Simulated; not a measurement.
# CdTe: a single-point run

The task is a single-point run on CdTe. The structure is shown as the input types it. The cell is built on a prototype (NiAs type) and needn't be the phase found in nature.

Method: density functional or hybrid calculation with the settings of its input, plane waves (as first typed).

2 further runs of the same task are left out: 1 for a known fault of the program, 1 that didn't finish.

## 1. Starting point

The structure is hexagonal, space group P6_3/mmc (No. 194). The conventional cell has a = 4.315 Å, b = 4.315 Å, c = 7.071 Å, α = 90.00°, β = 90.00°, γ = 120.00°. Cd (site symmetry -3m) is surrounded by 6 Te at 3.05 Å. Te (site symmetry -6m2) has 6 Cd at 3.05 Å as nearest neighbours.

As a file:

```xyz
4
Lattice="4.3150 0.0000 0.0000 -2.1575 3.7369 0.0000 0.0000 0.0000 7.0705" Properties=species:S:1:pos:R:3 pbc="T T T"
Cd    0.0000    0.0000    0.0000
Cd    0.0000    0.0000    3.5353
Te    0.0000    2.4913    1.7676
Te    2.1575    1.2456    5.3029
```

## 2. The calculation

Input file input.yaml:

```yaml
crystal:
  lattice:
    - [4.3149846324, 0.0, 0.0]
    - [-2.1574923162, 3.7368863086, 0.0]
    - [0.0, 0.0, 7.0705358683]
  atoms:
    - { symbol: Cd, position: [0.0, 0.0, 0.0] }
    - { symbol: Cd, position: [0.0, 0.0, 0.5] }
    - { symbol: Te, position: [0.3333333333, 0.6666666667, 0.25] }
    - { symbol: Te, position: [0.6666666667, 0.3333333333, 0.75] }
kpoints:
  mp_grid: { grid: [6, 6, 4] }
hamiltonian:
  xc: pbe
scf:
  occupations: { method: fermi_dirac, width: 0.02 }
  n_extra_bands: 5
  mixing: { beta: 0.005 }
  max_iter: 59
output:
  forces: true
  stress: true
  eigenvalues: true
```

Command:

```bash
dft run input.yaml --threads 4 --pin off --max-ram 3686MiB --backend cpu --events-out ev --progress --plain --runs-dir out
```

What happens when this is run?

The program finished normally. Convergence says nothing about whether the input makes sense.

In the input, scf.mixing.beta is 0.005. What could go wrong: mixing too weak. Here it converged all the same; such a setting changes the road, not the converged state.

The test: delete scf.mixing.beta (the default then holds).

Cost: of two timed runs behind this (inputs of 4 atoms), the shorter took 1.5 s of wall time and the longer 1.8 s, on 4 threads of Intel Xeon Platinum 8259CL (Skylake/Cascade Lake). Among them: PBE single point, 1.5 s. The hosts were shared, so the times are rough. The program was a development build.
